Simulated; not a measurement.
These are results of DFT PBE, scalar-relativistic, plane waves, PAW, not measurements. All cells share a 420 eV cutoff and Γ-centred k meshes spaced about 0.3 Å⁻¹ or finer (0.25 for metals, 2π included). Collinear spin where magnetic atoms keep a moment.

These are static total energies at zero pressure.

Two relaxed structures of MnB3C3:

1. (ferromagnetic moments up to 1.6 μB)

```cif
data_structure
_symmetry_space_group_name_H-M 'P6_3/mcm'
_symmetry_Int_Tables_number 193
_cell_length_a 4.7034
_cell_length_b 4.7034
_cell_length_c 6.0723
_cell_angle_alpha 90.000
_cell_angle_beta 90.000
_cell_angle_gamma 120.000
_cell_volume 116.34
loop_
_atom_site_label
_atom_site_type_symbol
_atom_site_symmetry_multiplicity
_atom_site_Wyckoff_symbol
_atom_site_fract_x
_atom_site_fract_y
_atom_site_fract_z
_atom_site_occupancy
Mn1 Mn 2 b 0.00000 0.00000 0.50000 1
B1 B 6 g 0.65764 0.00000 0.75000 1
C1 C 6 g 0.67664 0.67664 0.75000 1
```

2. (ferromagnetic moments up to 2.7 μB)

```cif
data_structure
_symmetry_space_group_name_H-M 'P-6m2'
_symmetry_Int_Tables_number 187
_cell_length_a 2.7168
_cell_length_b 2.7168
_cell_length_c 11.7731
_cell_angle_alpha 90.000
_cell_angle_beta 90.000
_cell_angle_gamma 120.000
_cell_volume 75.26
loop_
_atom_site_label
_atom_site_type_symbol
_atom_site_symmetry_multiplicity
_atom_site_Wyckoff_symbol
_atom_site_fract_x
_atom_site_fract_y
_atom_site_fract_z
_atom_site_occupancy
Mn1 Mn 1 a 0.00000 0.00000 0.00000 1
B1 B 1 f 0.66667 0.33333 0.50000 1
B2 B 2 h 0.33333 0.66667 0.85209 1
C1 C 1 d 0.33333 0.66667 0.50000 1
C2 C 2 i 0.66667 0.33333 0.85703 1
```

Question: Which is lower in energy, and by how much?

Answer: Cell 1 is lower, by 212 meV/atom. Cell 1 has space group P6_3/mcm (No. 193), 8.3 Å³/atom and no gap on its mesh; cell 2 has space group P-6m2 (No. 187), 10.8 Å³/atom and no gap. In cell 1, Mn is surrounded by 6 C at 2.15 Å and 6 B at 2.21 Å; B has 3 C at 1.57 Å and 2 Mn at 2.21 Å; C is surrounded by 3 B at 1.57 Å and 2 Mn at 2.15 Å. In cell 2, Mn has 6 C at 2.30 Å and 6 B at 2.34 Å; B on a site of symmetry -6m2 has 3 C at 1.57 Å; C on a site of symmetry -6m2 has 3 B at 1.57 Å; 2 more sites not described. Both come from trial cells of a structure search.

No dispersion correction is applied, so the spacing and binding between layers, chains or molecules are poorly described (P-6m2), and this can change margins and order among such cells. Another magnetic order may lie lower. Cells relaxed within their symmetry can be saddle points.

Timing: of two of the runs behind this (PBE cell relaxation; inputs of 7 to 14 atoms), the shorter took 55 s of wall time and the longer 4.6 min, on one thread of Arm Neoverse V2. Launch command: `dft run input.yaml --threads 1 --pin off --max-ram 2560MiB --backend cpu --events-out ev --progress --plain --runs-dir out`. The hosts were shared with other jobs. The program was a development build.
